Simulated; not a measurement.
# Stability checks on a candidate for Cu2Si

The cell was found from a structure generator's guess, not taken from experiment.

The calculation used an electronic-structure code, DFT PBE, scalar-relativistic, plane waves, PAW. Settings of the last relaxation (6-atom cell): 420 eV, 10×10×8 k points, Gaussian smearing of 0.10 eV, no spin polarisation.

```
Si Cu
1.0
     3.82971   -2.18752    0.00000
     3.82971    2.18752    0.00000
    -2.73816    0.00000    4.43308
Si Cu
2 4
Direct
  0.91080 0.08920 0.75000
  0.08920 0.91080 0.25000
  0.42456 0.24208 0.24956
  0.24208 0.42456 0.74956
  0.75792 0.57544 0.25044
  0.57544 0.75792 0.75044
```

Formation energies are uncorrected and refer to the elements' standard structures at the same level.

Problem. These tests were run: energy against the elements; random kick, then relaxation without symmetry; phonons on a 2×2×2 q mesh. What do they show?

Solution.

```
                                         test                         result
                  energy against the elements                   0.00 eV/atom
random kick, then relaxation without symmetry                        returns
                    phonons on a 2×2×2 q mesh  no imaginary mode on the mesh
```

It fails none of these tests outright. Other phases of the system weren't compared here, so this isn't yet thermodynamic stability. Undecided within the accuracy: energy against the elements.

The k mesh leaves some 4 meV/atom of noise in the energy of each metallic cell. The kick test ran on a coarse mesh. The run for the phonons used a 10×10×8 k mesh and Fermi–Dirac smearing of 0.15 eV.

Wall times, where recorded: PBE single point (6 atoms), 1.9 s; PBE cell relaxation (6 atoms), 22 s; PBE phonon run, 28 min. They ran on 4 threads of Arm Neoverse V2. Launch command: `dft run input.yaml --threads 4 --pin off --max-ram 8192MiB --backend cpu --events-out ev --progress --plain --runs-dir out`. This isn't a like-for-like benchmark. The hosts were shared, so the times are rough. The program was a development build.
